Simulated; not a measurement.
# Notes on GaO

```xyz
8
Lattice="2.3048 2.6337 0.0309 2.3341 -2.6593 -0.0226 -0.0183 -0.1040 -10.3079" Properties=species:S:1:pos:R:3 pbc="T T T"
Ga    2.3250   -2.7474  -10.3301
Ga    2.3138   -2.6476   -5.1685
Ga    2.3024   -0.4144   -7.7002
O     2.3233    0.2639   -2.5353
O     3.1493   -1.4121   -6.4217
O     1.4600    1.3052   -1.2221
O     1.4561   -1.4246   -6.3906
Ga    3.1559    1.2792   -1.2089
```

Method: r2SCAN, no spin polarisation; PAW, plane waves to 500 eV, 5×5×2 (shifted by 0.5, 0.5, 0.5 steps) mesh, fermi-dirac occupations (width 0.1 eV), atoms fixed.

What is the formation energy?

0.27 eV an atom against the elements' usual phases (free molecules for gases, crystals otherwise, with no correction for O₂ or N₂), so at this geometry it isn't bound against them. Relaxing would lower it.

Describe some of the short contacts.

O–O at 1.69 Å: least valence density 1.01 e/Å³ and ELF 0.33 there. O–Ga at 1.70 Å: least valence density 1.10 e/Å³ and ELF 0.32 there. Ga–Ga at 2.03 Å: least valence density 0.70 e/Å³ and ELF 0.39 there. Both are smooth PAW fields, read partly inside the augmentation spheres.

Where is the largest force?

The largest is on Ga8: 9.32 eV/Å, components (6.23, -4.00, -5.66). It makes 132° with the line to a nearest neighbour, O6 at 1.70 Å.

What does the stress say?

The pressure is 16.2 GPa (compression positive), so with the atoms held at these fractions the cell would first expand; the forces are large, so a full relaxation may end otherwise. The principal stresses 6.6, 9.5, 32.4 GPa differ, so its shape would change too.

Is there a gap?

It is a metal, with about 4 states/eV a cell as the mean within 0.25 eV of the Fermi level, mostly O p (61 %), Ga p (18 %) and Ga s (16 %).

Origin: a cell with a point defect, so it need not be a known compound. Caveats: many states at the Fermi level without spin polarisation, so a magnetic state may lie lower; the k mesh is coarse if the cell is a metal; atoms or cell far from equilibrium.

Run time: the run behind this (8 atoms in its input) needed 53 s (wall time) on 2 threads (processor not recorded). The program was a development build.
